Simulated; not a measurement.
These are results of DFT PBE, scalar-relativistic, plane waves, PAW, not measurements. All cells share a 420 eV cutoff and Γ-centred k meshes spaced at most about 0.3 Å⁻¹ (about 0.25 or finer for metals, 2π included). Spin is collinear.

Temperature and zero-point effects are left out.

Two forms of TiAlC₄N₄ were relaxed alike.

1. (parallel moments up to 1.0 μB)

```
CELL_PARAMETERS angstrom
7.38004 0.00000 0.00000
0.00000 7.38004 0.00000
0.00000 0.00000 3.32498
ATOMIC_POSITIONS crystal
Al 0.50000 0.50000 0.00000
Ti 0.00000 0.00000 0.00000
C 0.20720 0.79280 0.00000
C 0.79280 0.20720 0.00000
C 0.20720 0.20720 0.00000
C 0.79280 0.79280 0.00000
N 0.31987 0.68013 0.00000
N 0.68013 0.31987 0.00000
N 0.31987 0.31987 0.00000
N 0.68013 0.68013 0.00000
```

2. (parallel moments up to 1.1 μB)

```
CELL_PARAMETERS angstrom
5.94430 0.00000 0.00000
0.00000 5.94430 0.00000
0.00000 0.00000 5.94430
ATOMIC_POSITIONS crystal
Al 0.50000 0.50000 0.50000
Ti 0.00000 0.00000 0.00000
C 0.20639 0.20639 0.20639
C 0.20639 0.79361 0.79361
C 0.79361 0.20639 0.79361
C 0.79361 0.79361 0.20639
N 0.32134 0.32134 0.32134
N 0.32134 0.67866 0.67866
N 0.67866 0.32134 0.67866
N 0.67866 0.67866 0.32134
```

Problem. Which is lower in energy, and by how much?

Solution. Cell 2 is lower, by 91 meV/atom. Cell 1 has space group P4/mmm (No. 123), 18.1 Å³/atom and no gap on its mesh; cell 2 has space group P-43m (No. 215), 21.0 Å³/atom and no gap. The lower one is the more open, so pressure narrows the difference. Even the lower one lies +0.13 eV/atom against the reference forms of the elements (uncorrected), a margin that errors in the energy of the gaseous reference can exceed. In cell 1, Al has 4 N at 1.88 Å; around Ti lie 4 C at 2.16 Å; C is surrounded by 1 N at 1.18 Å and 1 Ti at 2.16 Å; N is surrounded by 1 C at 1.18 Å and 1 Al at 1.88 Å. In cell 2, around Al lie 4 N at 1.84 Å; Ti is surrounded by 4 C at 2.12 Å; around C lie 1 N at 1.18 Å and 1 Ti at 2.12 Å; around N lie 1 C at 1.18 Å and 1 Al at 1.84 Å. Both come from invented guesses.

In such compounds of Ti a zero gap at this level may well be an artefact, since no Hubbard U is applied. Another magnetic order may lie lower. Cells relaxed within their symmetry can be saddle points.
